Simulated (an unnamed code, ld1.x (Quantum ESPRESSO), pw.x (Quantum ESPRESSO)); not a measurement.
# From atom to crystal: PAW potential for aluminium

| Property | Result |
| --- | --- |
| Element | Al (Z = 13) |
| Generator | ld1.x (Quantum ESPRESSO) 7.5 |
| Type | PAW |
| Functional | PBE |
| Relativity | scalar-relativistic |
| Frozen core | [Ne] |
| Valence charge | 3 |
| Reference configuration | 3s2 3p1 |
| Partial waves | 3s (bound): rcut 1.80, rcutus 2.05 bohr; 3s channel at 2.6 Ry: rcut 1.80, rcutus 2.05 bohr; 3p (bound): rcut 2.00, rcutus 2.50 bohr; 3p channel at 5 Ry: rcut 2.00, rcutus 2.50 bohr; 3d channel at 0.1 Ry: rcut 2.40, rcutus 2.60 bohr; 3d channel at 2.8 Ry: rcut 2.40, rcutus 2.60 bohr |
| Local potential | all-electron potential smoothed inside 1.95 bohr (lloc = -2) |
| Core correction | Bessel-smoothed model core inside 1.05 bohr |
| Augmentation charge | PSQ, inside the norm-conserving radii |

Crystal test: sc Al in pw.x 7.5, no spin, 12³ k-points, Fermi–Dirac smearing 0.01 Ry, cutoffs 40/320 Ry. The reference is all-electron LAPW (unnamed code) with the same functional, mesh and smearing; V0 and B0 come from Birch–Murnaghan fits to the pressures at five volumes. Errors are pseudo minus all-electron; Δ is the rms difference of the E(V) curves that follow from these fits, minima aligned, over ±6 % about the mean V0. Mesh and smearing are coarse, so the numbers serve the comparison and aren't converged zero-temperature values; the lattice is a test structure that the element need not adopt.

All-electron: a0 = 2.722 Å (V0 = 20.18 Å³/atom), B0 = 55.7 GPa.

Problem. How far does the potential miss the all-electron equation of state?

Solution. mean pressure error (GPa): -0.04; a0 (Å): 2.722; a0 error (%): -0.03; B0 error (%): +0.7; Δ (meV/atom): 0.2.

```json
{"V (Å³/atom)": "19.082", "P all-electron (GPa)": "3.51", "P pseudo (GPa)": "3.48"}
{"V (Å³/atom)": "19.584", "P all-electron (GPa)": "1.78", "P pseudo (GPa)": "1.74"}
{"V (Å³/atom)": "20.086", "P all-electron (GPa)": "0.26", "P pseudo (GPa)": "0.21"}
{"V (Å³/atom)": "20.588", "P all-electron (GPa)": "-1.07", "P pseudo (GPa)": "-1.12"}
{"V (Å³/atom)": "21.090", "P all-electron (GPa)": "-2.24", "P pseudo (GPa)": "-2.29"}
```

Problem. At the middle volume, how do free energy and pressure move when the wave cutoff is lowered (ecutrho held at 320 Ry)?

Solution.

```tsv
cutoff (Ry)	shift of F (meV/atom)	shift of P (GPa)
18	+1.3	-0.02
24	+0.5	-0.00
32	+0.2	-0.01
```

Input at the middle volume:

```
&control
  calculation='scf', prefix='x', pseudo_dir='./', outdir='./tmp', tstress=.true., disk_io='none'
/
&system
  ibrav=0, nat=1, ntyp=1, ecutwfc=40, ecutrho=320, nbnd=8,
  occupations='smearing', smearing='fd', degauss=0.01
/
&electrons
  conv_thr=1e-09, mixing_beta=0.4, electron_maxstep=70
/
ATOMIC_SPECIES
Al 1.0 Al.UPF
CELL_PARAMETERS angstrom
  2.71830272 0.00000000 0.00000000
  0.00000000 2.71830272 0.00000000
  0.00000000 0.00000000 2.71830272
ATOMIC_POSITIONS crystal
Al 0.0000 0.0000 0.0000
K_POINTS automatic
12 12 12 0 0 0
```

```bash
pw.x < Al.scf.in > Al.scf.out
```

Lines of the output:

```
Message from routine setup:
     using ibrav=0 with symmetry is DISCOURAGED, use correct ibrav instead
     lattice parameter (alat)  =       5.1368  a.u.
     unit-cell volume          =     135.5470 (a.u.)^3
     number of electrons       =         3.00
     number of Kohn-Sham states=            8
     kinetic-energy cutoff     =      40.0000  Ry
     charge density cutoff     =     320.0000  Ry
     scf convergence threshold =      1.0E-09
     Exchange-correlation= SLA  PW   PBX  PBC
     number of k points=    84  Fermi-Dirac smearing, width (Ry)=  0.0100
     iteration #  1     ecut=    40.00 Ry     beta= 0.40
     total energy              =     -39.47634104 Ry
     estimated scf accuracy    <       0.00259850 Ry
     iteration #  2     ecut=    40.00 Ry     beta= 0.40
     total energy              =     -39.47630846 Ry
     estimated scf accuracy    <       0.00084302 Ry
     iteration #  3     ecut=    40.00 Ry     beta= 0.40
     total energy              =     -39.47634947 Ry
     estimated scf accuracy    <       0.00000992 Ry
     iteration #  4     ecut=    40.00 Ry     beta= 0.40
     total energy              =     -39.47634987 Ry
     estimated scf accuracy    <          8.0E-09 Ry
     iteration #  5     ecut=    40.00 Ry     beta= 0.40
     the Fermi energy is     5.5844 ev
!    total energy              =     -39.47634988 Ry
     estimated scf accuracy    <          1.9E-10 Ry
     smearing contrib. (-TS)   =      -0.00231421 Ry
     convergence has been achieved in   5 iterations
          total   stress  (Ry/bohr**3)                   (kbar)     P=        2.12
     Message from routine punch:
     Nothing written, as per user request (disk_io='none')
```

The 8 pw.x runs together took about 45 s on one core of a shared server CPU.
